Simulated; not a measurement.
A generator proposed this cell of VMo₃S₈.

```
V Mo S
1.0
     3.36503    0.00000    0.00000
    -1.68252    2.91420    0.00000
     0.00000    0.00000   26.17721
V Mo S
1 3 8
Direct
  0.33333 0.66667 0.50000
  0.33333 0.66667 0.00000
  0.66667 0.33333 0.25000
  0.66667 0.33333 0.75000
  0.33333 0.66667 0.18875
  0.33333 0.66667 0.68875
  0.66667 0.33333 0.93875
  0.66667 0.33333 0.43875
  0.33333 0.66667 0.31125
  0.33333 0.66667 0.81125
  0.66667 0.33333 0.06125
  0.66667 0.33333 0.56125
```

These are results of an electronic-structure code, DFT PBE, scalar-relativistic, plane waves, PAW, not measurements. Settings: cutoff 420 eV, Γ-centred mesh 6×6×1 on the computed 12-atom cell, Gaussian smearing of 0.10 eV; collinear spin from starting moments -2.0 -1.0 1.0 -1.0 0.0 0.0 0.0 0.0 0.0 0.0 0.0 0.0 μB.

Energies over the elements count from the elements' standard structures at the same level, with no fitted energy shifts.

Q: What does a single point on this coarse mesh give?

A: The pressure is -13.3 GPa (the mean over three directions, positive in compression), the largest force is 1.97 eV/Å, and the energy is −0.74 eV/atom against the elements. The shortest distance is 2.52 Å.

Q: Is it a good guess?

A: A fair one: relaxing gains about 0.15 eV/atom (the start's value is from the coarse mesh, so the gain is rough) in 14 ionic steps and ends at −0.89 eV/atom on the finer mesh. The symmetry stays P-6m2 (No. 187). The volume per atom shrinks by 1.6 %, from 21.4 to 21.0 Å³. The shortest distance goes from 2.52 Å (Mo–S and V–S) to 2.36 Å (V–S). The ratio c/a of the conventional cell changes by a factor of 1.16. Conventional cell: a = 3.184 Å, c = 28.762 Å. Around V lie 6 S at 2.36 Å; Mo on a site of symmetry -6m2 is surrounded by 6 S at 2.41 Å; S on its first site has 3 Mo at 2.41 Å; 4 more sites not described.

The last run used collinear spin, a 12×12×2 mesh (in the run's order of axes) for its 12-atom cell and Gaussian smearing of 0.10 eV. No dispersion correction is applied, so the spacing and binding between layers, chains or molecules are poorly described. No Hubbard U is applied to the 3d shell of V. The reference form of S is held partly by dispersion forces, which this level lacks. The magnetic state reached may not be the lowest. The relaxation can't lower the symmetry of the start, and the grade says only how near the guess is to its own end. Symmetry constrained the relaxation, so the result can be a saddle point.

Wall time of the runs with 12 atoms in the input, where recorded: PBE single point, 40 s; PBE cell relaxation (2 runs), 3.4 to 16 min each. They ran on 4 threads of AMD EPYC (Zen 3). Launch command: `dft run input.yaml --threads 4 --pin off --max-ram 8192MiB --backend cpu --events-out ev --progress --plain --runs-dir out`. Each time covers all that its run computed. The hosts were shared, and the program was a development build.
